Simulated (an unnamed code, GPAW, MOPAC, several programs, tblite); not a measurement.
# MoOTe (Janus 2H monolayer) from semi-empirical methods to plane-wave DFT

MoOTe as a Janus 2H monolayer, relaxed with r2SCAN in the unnamed code, was computed with several methods. In-plane lattice: a = 3.182 Å, b = 3.182 Å, γ = 120.0°; thickness between the outer nuclei 2.99 Å. Around Mo lie 3 O at 2.11 Å and 3 Te at 2.68 Å; around O lie 3 Mo at 2.11 Å; around Te lie 3 Mo at 2.68 Å and 6 Te at 3.18 Å. The structure was generated, not taken from experiment, and needn't be the ground state; spin polarisation is off.

```cif
data_structure
_symmetry_space_group_name_H-M 'P 1'
_symmetry_Int_Tables_number 1
_cell_length_a 3.1822
_cell_length_b 3.1822
_cell_length_c 30.4332
_cell_angle_alpha 90.000
_cell_angle_beta 90.000
_cell_angle_gamma 120.000
_cell_volume 266.90
loop_
_atom_site_label
_atom_site_type_symbol
_atom_site_fract_x
_atom_site_fract_y
_atom_site_fract_z
_atom_site_occupancy
Mo1 Mo 0.33333 0.66667 0.30577 1
O1 O 0.66667 0.33333 0.33985 1
Te1 Te 0.66667 0.33333 0.24157 1
```
Two periodic directions, a and b.

Gaps and times are for a single point on this cell. Times are rough, from shared hosts (Arm Neoverse V2), and each method has its own mesh and cell size. PM7 (MOPAC) and PM6 (MOPAC): levels, charges or heat of formation failed a check of plausibility, so no values are given. PM6 (MOPAC), PM7 (MOPAC), GFN1-xTB (tblite), GFN2-xTB (tblite) treat a cluster of cells at its zone centre, which samples few k points: where these miss a band edge, the gap comes out too large for that reason alone. Gaps from k meshes are read at a limited set of points (mesh, symmetry points, PBE's band edges), so each method's own least gap may be somewhat smaller. xTB and the PM methods were fitted mostly to molecules, and can miss a solid's gap by electronvolts. Minimal bases can be far off for gaps. GLLB-SC's gap includes the derivative discontinuity. d marks a direct gap, i an indirect one (no mark: not told apart), a dash a value that wasn't computed or didn't pass its checks.

```tsv
method	kind	gap (eV)	atoms computed	processor time
GFN1-xTB (tblite)	tight binding	0.24	27	–
GFN2-xTB (tblite)	tight binding	0.26	27	–
PM7 (MOPAC)	semi-empirical	–	27	–
light PBE (260 eV and a coarse mesh)	light plane-wave	0.22 i	3	3.6 s
PM6 (MOPAC)	semi-empirical	–	27	–
PBE/single zeta (GPAW)	small basis	overlap 0.21	3	–
PBE	semilocal	0.22 i	3	14 s
GLLB-SC (GPAW)	model potential	0.56	3	–
r2SCAN	semilocal	0.30 i	3	36 s
```

Against r2SCAN (0.30 eV) and with closed or daggered gaps left aside, the nearest gap at the points sampled is that of GFN2-xTB (tblite) (-0.04 eV) and the farthest that of GLLB-SC (GPAW) (+0.26 eV). r2SCAN is only a yardstick of convenience: semilocal gaps usually lie below measured ones, which GLLB-SC and hybrids aim to mend.

Spin-orbit coupling is left out, which matters wherever the heavy atoms make up the band edges.
